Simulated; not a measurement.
Calculated with an electronic-structure code: LiTaS2, settings compared

The input file (plane waves):

```yaml
crystal:
  lattice:
    - [3.453761, 0.0, 0.0]
    - [-1.726881, 2.991047, 0.0]
    - [0.0, 0.0, 5.775592]
  atoms:
    - { symbol: Ta, position: [0.0, 0.0, 0.0] }
    - { symbol: S, position: [0.3333, 0.6667, 0.25] }
    - { symbol: S, position: [0.6667, 0.3333, 0.75] }
    - { symbol: Li, position: [0.0, 0.0, 0.5] }
  symmetry: { tolerance: 0.0003 }
kpoints:
  mp_grid: { grid: [6, 6, 3], shift: [0, 0, 0] }
magnetization:
  spin_polarized: false
scf:
  occupations: { method: fermi_dirac }
hamiltonian:
  pseudopotentials: { kind: paw }
  xc: pbe
basis:
  ecutwfc: 420
output:
  forces: true
  stress: true
  eigenvalues: true
relax:
  max_steps: 40
  cell: {}
```

Launch command:

```bash
dft run input.yaml --threads 1 --pin off --max-ram 2560MiB --backend cpu --events-out ev --progress --plain --runs-dir out
```

Origin of the cell: a known structure type with other elements, at an estimated volume, so it need not be a known compound.

The smearing width isn't typed, so it takes its default of 0.1 eV.

Output of this run (shortened):

```
Warning: the atoms were moved onto the symmetric positions of the space group found under crystal.symmetry.tolerance 3.0e-4 (fractional; no operation is sought that the atoms, as they stand i […]
Pseudopotentials: kind: paw
Pseudopotential: Ta, paw, valence charge 13, recommended cutoff 420 eV (normal), Ta.paw
Pseudopotential: S, paw, valence charge 6, recommended cutoff 420 eV (normal), S.paw
Pseudopotential: Li, paw, valence charge 3, recommended cutoff 420 eV (normal), Li.paw
Functional definition: PBE
  exchange = pbe_x(kappa = kappa, mu = beta*pi^2/3)
  correlation = pbe_c(beta = beta)
Crystal: 4 atoms, lattice volume = 59.664 Å³
Basis set: ecut = 420 eV, 1135 PW (Γ), exchange–correlation on 48×48×80 points (8 copies of the dense FFT grid, shifted against one another)
Bands: 18, of which v1, the nominal top of the filled ones, is band 14 counted from 1 (13 counted from 0)
Symmetry: 12 space group operations
[… 8 lines left out …]
Initial density: superposition of atomic densities (neutral atoms: chi_scale 0, normalization atom), corrected by the library's trained network
Functional: x = pbe(κ = 0.804, μ = 0.219515), c = pbe(β = 0.066725)
SCF iter   1: F=—  HF=-11945.334890 eV  Δρ=3.19e-3  dr2=7.51e-3
SCF iter   2: F=—  HF=-11945.332673 eV  Δρ=1.45e-3  dr2=5.54e-4
SCF iter   3: F=—  HF=-11945.333046 eV  Δρ=6.26e-4  dr2=1.17e-4
SCF iter   4: F=—  HF=-11945.333154 eV  Δρ=7.51e-5  dr2=4.01e-6
SCF iter   5: F=—  HF=-11945.333202 eV  Δρ=1.83e-5  dr2=1.79e-7
SCF iter   6: F=-11945.333202 eV  HF=-11945.333202 eV  Δρ=3.34e-6  dr2=9.11e-9
relax step   1: F+E_penalty+E_count = -11945.333202 eV  Δ(F+E_penalty+E_count) = +0.000e0 eV  max|allowed force component| = 7.926e-1 eV/Å  Δτ_max = 0.0000 Å  P = +8.616 GPa  Ω = 59.664 Å³  ( […]
relax step   2: F+E_penalty+E_count = -11945.540901 eV  Δ(F+E_penalty+E_count) = -2.077e-1 eV  max|allowed force component| = 2.956e-1 eV/Å  Δτ_max = 0.0286 Å  P = +0.687 GPa  Ω = 62.184 Å³ […]
relax step   3: F+E_penalty+E_count = -11945.620188 eV  Δ(F+E_penalty+E_count) = -7.929e-2 eV  max|allowed force component| = 1.892e-2 eV/Å  Δτ_max = 0.0414 Å  P = +1.115 GPa  Ω = 62.860 Å³ […]
relax step   4: F+E_penalty+E_count = -11945.627764 eV  Δ(F+E_penalty+E_count) = -7.577e-3 eV  max|allowed force component| = 2.314e-2 eV/Å  Δτ_max = 0.0173 Å  P = +0.158 GPa  Ω = 63.806 Å³ […]
relax step   5: F+E_penalty+E_count = -11945.627997 eV  Δ(F+E_penalty+E_count) = -2.332e-4 eV  max|allowed force component| = 1.511e-3 eV/Å  Δτ_max = 0.0001 Å  P = +0.015 GPa  Ω = 63.866 Å³ […]
relax step   6: F+E_penalty+E_count = -11945.630087 eV  Δ(F+E_penalty+E_count) = -2.089e-3 eV  max|allowed force component| = 2.044e-3 eV/Å  Δτ_max = 0.0000 Å  P = +0.044 GPa  Ω = 63.866 Å³  stress off target by 9.50e-2 GPa […]
relax step   7: F+E_penalty+E_count = -11945.630100 eV  Δ(F+E_penalty+E_count) = -1.356e-5 eV  max|allowed force component| = 1.015e-4 eV/Å  Δτ_max = 0.0010 Å  P = -0.001 GPa  Ω = 63.916 Å³ […]
relax step   8: F+E_penalty+E_count = -11945.630116 eV  Δ(F+E_penalty+E_count) = -1.530e-5 eV  max|allowed force component| = 8.733e-5 eV/Å  Δτ_max = 0.0000 Å  P = -0.001 GPa  Ω = 63.916 Å³  stress off target by 1.95e-3 GPa […]
SCF 8 converged in 5 iterations: F = -11945.630116 eV  dr2 = 3.06e-11
basis re-selected at this cell: Δ(F+E_penalty+E_count) = -1.530e-5 eV, ΔP = +0.000 GPa vs the last step (what re-selecting the basis moved, of the pressure what is left beyond the Pulay corre […]
SCF converged after 5 iterations
Free energy (F): -11945.630116 eV
Harris-Foulkes:  -11945.630116 eV  (|F-HF|=9.09e-12)
Internal energy: -11945.592319 eV  (E = F + TS)
E sigma→0 (E₀):  -11945.611218 eV
Entropy (-TS):   -0.037796 eV (-9.449 meV/atom)
Fermi energy:    11.100868 eV
--- Per-component energies (eV) ---
  E_band       = -246.876306
  E_kinetic    = 605.932095
  E_local      = -1388.262680  (includes V_loc(G=0)·N_el)
  E_nonlocal   = 37.360720
  E_hartree    = 514.978071
  E_xc         = -425.749091
  E_vxc        = -395.974105  (∫ρ·V_xc dr)
  E_paw        = -9618.406174  (= ΣΔE_a)
  E_vpaw       = -135.888523  (= ΣTr[D̂ρ^β])
  E_aug_tail   = 0.000162  (compensation charges beyond the density's cutoff)
  E_ewald      = -1671.445421
  E_smearing   = -0.037796  (= −TS)
  Σ components = -11945.630116   (vs F -11945.630116, Δ=0.00e0)
--- Forces (eV/Å), atoms counted from 1 ---
  atom   1  Ta     0.000000     0.000000     0.000000
  atom   2  S     -0.000000     0.000000     0.000087
  atom   3  S      0.000000    -0.000000    -0.000087
  atom   4  Li     0.000000     0.000000     0.000000
  max |Σ_I F_I| component: 9.25e-18 eV/Å
--- Stress (GPa, compression-positive) ---
       -0.001949      -0.000000       0.000000
       -0.000000      -0.001949      -0.000000
        0.000000      -0.000000       0.001490
  P = ⅓ Tr σ = -0.0008 GPa (-0.008 kbar)
--- Relaxed structure (6 steps of the walk, 6 accepted, 2 SCFs on fresh bases) ---
  F+E_penalty+E_count = -11945.630116 eV   max|allowed force component| = 8.733e-5 eV/Å   (the final SCF, on the basis selected at the relaxed cell)
  cell:  # Å, volume = 63.9157 Å³
    - [3.377387, 2.822e-7, 0.0]
    - [-1.688694, 2.924902, 0.0]
    - [0.0, 0.0, 6.470170]
  atoms:
    - { symbol: Ta, position: [0.0, 0.0, -3.003e-19] }
    - { symbol: S, position: [0.333333, 0.666667, 0.244620] }
    - { symbol: S, position: [0.666667, 0.333333, 0.755380] }
    - { symbol: Li, position: [0.0, 0.0, 0.5] }
```

The same input was run again with these changes:

1. `scf.convergence.dr2_threshold` default → 1.0e-06
2. `basis.ecutwfc` 420 → "550 eV"; `basis.ecutrho_ratio` default → 12
3. `scf.lower_state_search` default → "off"
4. `kpoints.mp_grid.grid` [6, 6, 3] → [6, 5, 4]; `scf.max_iter` default → 80

```json
{"run": "base", "end": "converged", "SCF iterations": "42", "volume (Å³/atom)": "15.98", "max force component (eV/Å)": "0.000", "gap on mesh (eV)": "none", "moment (μB)": "–", "ΔE(σ→0) (meV/atom)": "0"}
{"run": "1", "end": "converged", "SCF iterations": "34", "volume (Å³/atom)": "15.98", "max force component (eV/Å)": "0.000", "gap on mesh (eV)": "none", "moment (μB)": "–", "ΔE(σ→0) (meV/atom)": "0.00"}
{"run": "2", "end": "converged", "SCF iterations": "32", "volume (Å³/atom)": "15.97", "max force component (eV/Å)": "0.002", "gap on mesh (eV)": "none", "moment (μB)": "–", "ΔE(σ→0) (meV/atom)": "-0.33"}
{"run": "3", "end": "converged", "SCF iterations": "42", "volume (Å³/atom)": "15.98", "max force component (eV/Å)": "0.000", "gap on mesh (eV)": "none", "moment (μB)": "–", "ΔE(σ→0) (meV/atom)": "0.00"}
{"run": "4", "end": "converged", "SCF iterations": "43", "volume (Å³/atom)": "16.00", "max force component (eV/Å)": "0.000", "gap on mesh (eV)": "none", "moment (μB)": "–", "ΔE(σ→0) (meV/atom)": "5.47"}
```

Energies are compared only where functional, datasets, charge and starting cell are the same.

Not properties of the system: run 4 (a mesh that breaks the symmetry).

Caveats of the base run: no moments, though an odd count or open d shells may carry them; no spin-orbit coupling, though heavy elements are present; the k mesh is coarse if the cell is a metal; the relaxation held the start's symmetry, so the end may be a saddle point.

Run 1: the SCF threshold is loose for forces.
Run 4: the k mesh keeps only part of the crystal's symmetry.

Time of the base run: 11 s of wall time on 1 CPU thread(s) of a shared host, from the program's own first density.
